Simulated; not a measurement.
Theory: DFT PBE, scalar-relativistic, plane waves, PAW. Settings: cutoff 420 eV, Γ-centred meshes spaced at most about 0.3 Å⁻¹, and about 0.25 Å⁻¹ or finer for metals (2π included), Gaussian smearing. Spin is collinear.

Each guess is relaxed in cell and atoms at zero pressure, on a coarse mesh first where it starts far from rest and then on a converged one. The steps can't lower the symmetry of the start, but it can rise. Energies are static (0 K, no zero-point motion).

Two unrelaxed guesses for HfMoSe4:

A. (collinear spin from parallel moments)

Space group P4/mmm (No. 123). a = 4.534 Å, b = 4.534 Å, c = 6.420 Å, α = 90.00°, β = 90.00°, γ = 90.00°
```csv
atom,site,symmetry,x,y,z
Hf,1a,4/mmm,0.0000,0.0000,0.0000
Mo,1d,4/mmm,0.5000,0.5000,0.5000
Se,4i,2mm.,0.5000,0.0000,0.7458
```

B. (collinear spin from parallel moments)

Space group F-43m (No. 216). a = 8.751 Å, b = 8.751 Å, c = 8.751 Å, α = 90.00°, β = 90.00°, γ = 90.00°
```tsv
atom	site	symmetry	x	y	z
Hf	4a	-43m	0.0000	0.0000	0.0000
Mo	4c	-43m	0.2500	0.2500	0.2500
Se	16e	.3m	0.8748	0.3748	0.1252
```

Question: Do they relax into the same structure? If not, which is lower?

Answer: No. A ends lower, by 1.40 eV/atom. A: P4/mmm at 22.0 Å³/atom → P4/mmm at 22.2 Å³/atom; B: F-43m at 27.9 Å³/atom → F-43m at 19.8 Å³/atom. Counting Se atoms around Hf and Mo (those within 1.25 times the shortest such distance or 1.15 times the sum of covalent radii, 1.27 where that leaves under three; the shortest distance is added where it exceeds 1.18 times the sum of covalent radii), the end of A has Hf 8, Mo 8 and the end of B has Hf 12, Mo 12 from 3.2 Å. End of A. Conventional cell: a = 4.552 Å, c = 6.433 Å. Hf is surrounded by 8 Se at 2.81 Å; Mo has 8 Se at 2.76 Å; Se has 2 Mo at 2.76 Å, 2 Hf at 2.81 Å and 6 Se at 3.12–3.31 Å. End of B. Conventional cell: a = 7.805 Å. Hf has 12 Se at 3.24 Å and 4 Mo at 3.38 Å; Mo has 12 Se at 3.24 Å and 4 Hf at 3.38 Å; around Se lie 6 Se at 2.76 Å, 3 Mo at 3.24 Å and 3 Hf at 3.24 Å.

Ends held by symmetry can be saddle points. These runs have no spin–orbit coupling, which can matter for Hf. Another magnetic order may lie lower.
